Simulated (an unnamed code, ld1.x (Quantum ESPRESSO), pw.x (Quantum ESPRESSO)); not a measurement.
## gold: does the TM potential hold in the solid?

```
Element                 : Au (Z = 79)
Generator               : ld1.x (Quantum ESPRESSO) 7.5
Type                    : norm-conserving Troullier–Martins (Kleinman–Bylander form)
Functional              : PBE
Relativity              : scalar-relativistic
Frozen core             : [Xe] 4f14
Valence charge          : 11
Reference configuration : 5d10 6s1 6p0
Partial waves           : 6s (bound): rc 1.80 bohr; 5d (bound): rc 1.95 bohr; 6p (bound, empty): rc 4.10 bohr
Local potential         : the p channel
Core correction         : none
```

Crystal test: fcc Au in pw.x 7.5, no spin, 14³ k-points, Fermi–Dirac smearing 0.01 Ry, cutoffs 85/340 Ry. The reference is all-electron LAPW (unnamed code) with the same functional, mesh and smearing; V0 and B0 come from Birch–Murnaghan fits to the pressures at five volumes. Errors are pseudo minus all-electron; Δ is the rms difference of the E(V) curves that follow from these fits, minima aligned, over ±6 % about the mean V0. Mesh and smearing are coarse, so the numbers serve the comparison and aren't converged zero-temperature values; the lattice is a test structure that the element need not adopt.

All-electron: a0 = 4.158 Å (V0 = 17.97 Å³/atom), B0 = 139.3 GPa.

Task: How far does the potential miss the all-electron equation of state?

Result: mean pressure error (GPa): -8.50. The pressure does not cross zero within the volumes sampled, so no fit is given. The largest radius (4.10 bohr) exceeds half the bond length (2.79 bohr), so the spheres overlap, which is one possible source of error among others. This is a poor potential for the solid. Atomic configuration tests: 2 of 7 tests not solved or not reliable. The logarithmic derivative shows an extra or strongly shifted pseudo pole above the reference energy (s near 1.16 Ry).

| V (Å³/atom) | P all-electron (GPa) | P pseudo (GPa) |
| --- | --- | --- |
| 17.249 | 6.44 | -3.63 |
| 17.703 | 2.17 | -7.04 |
| 18.157 | -1.41 | -9.83 |
| 18.611 | -4.40 | -12.11 |
| 19.065 | -6.89 | -13.96 |

Task: At the middle volume, how do free energy and pressure move when the wave cutoff is lowered (ecutrho kept at four times it)?

Result:

```json
{"cutoff (Ry)": "38", "shift of F (meV/atom)": "+500.5", "shift of P (GPa)": "-30.78"}
{"cutoff (Ry)": "51", "shift of F (meV/atom)": "+21.7", "shift of P (GPa)": "-0.23"}
{"cutoff (Ry)": "68", "shift of F (meV/atom)": "+10.8", "shift of P (GPa)": "-0.34"}
```

Input at the middle volume:

```
&control
  calculation='scf', prefix='x', pseudo_dir='./', outdir='./tmp', tstress=.true., disk_io='none'
/
&system
  ibrav=0, nat=1, ntyp=1, ecutwfc=85, ecutrho=340, nbnd=13,
  occupations='smearing', smearing='fd', degauss=0.01
/
&electrons
  conv_thr=1e-09, mixing_beta=0.4, electron_maxstep=70
/
ATOMIC_SPECIES
Au 1.0 Au.UPF
CELL_PARAMETERS angstrom
  0.00000000 2.08611398 2.08611398
  2.08611398 0.00000000 2.08611398
  2.08611398 2.08611398 0.00000000
ATOMIC_POSITIONS crystal
Au 0.0000 0.0000 0.0000
K_POINTS automatic
14 14 14 0 0 0
```

```bash
pw.x < Au.scf.in > Au.scf.out
```

Lines of the output:

```
Message from routine setup:
     using ibrav=0 with symmetry is DISCOURAGED, use correct ibrav instead
     lattice parameter (alat)  =       5.5751  a.u.
     unit-cell volume          =     122.5295 (a.u.)^3
     number of electrons       =        11.00
     number of Kohn-Sham states=           13
     kinetic-energy cutoff     =      85.0000  Ry
     charge density cutoff     =     340.0000  Ry
     scf convergence threshold =      1.0E-09
     Exchange-correlation= PBE
     number of k points=   104  Fermi-Dirac smearing, width (Ry)=  0.0100
     iteration #  1     ecut=    85.00 Ry     beta= 0.40
     total energy              =     -66.77969988 Ry
     estimated scf accuracy    <       0.05615843 Ry
     iteration #  2     ecut=    85.00 Ry     beta= 0.40
     total energy              =     -66.78590603 Ry
     estimated scf accuracy    <       0.00207016 Ry
     iteration #  3     ecut=    85.00 Ry     beta= 0.40
     total energy              =     -66.78625628 Ry
     estimated scf accuracy    <       0.00008111 Ry
     iteration #  4     ecut=    85.00 Ry     beta= 0.40
     total energy              =     -66.78625899 Ry
     estimated scf accuracy    <       0.00000035 Ry
     iteration #  5     ecut=    85.00 Ry     beta= 0.40
     total energy              =     -66.78625902 Ry
     estimated scf accuracy    <       0.00000004 Ry
     iteration #  6     ecut=    85.00 Ry     beta= 0.40
     the Fermi energy is    14.5269 ev
!    total energy              =     -66.78625902 Ry
     estimated scf accuracy    <          2.6E-10 Ry
     smearing contrib. (-TS)   =      -0.00143879 Ry
     The total energy is F=E-TS. E is the sum of the following terms:
     one-electron contribution =       5.99721345 Ry
     hartree contribution      =       8.11191720 Ry
     xc contribution           =     -10.53088579 Ry
     ewald contribution        =     -70.36306508 Ry
     convergence has been achieved in   6 iterations
          total   stress  (Ry/bohr**3)                   (kbar)     P=      -98.29
     Message from routine punch:
     Nothing written, as per user request (disk_io='none')
```

The run at the middle volume (104 k-points, 6 iterations) took about 16 s on one core of a shared host (Intel(R) Xeon(R) Platinum 8488C, 192 threads, 744 GiB, load 35).
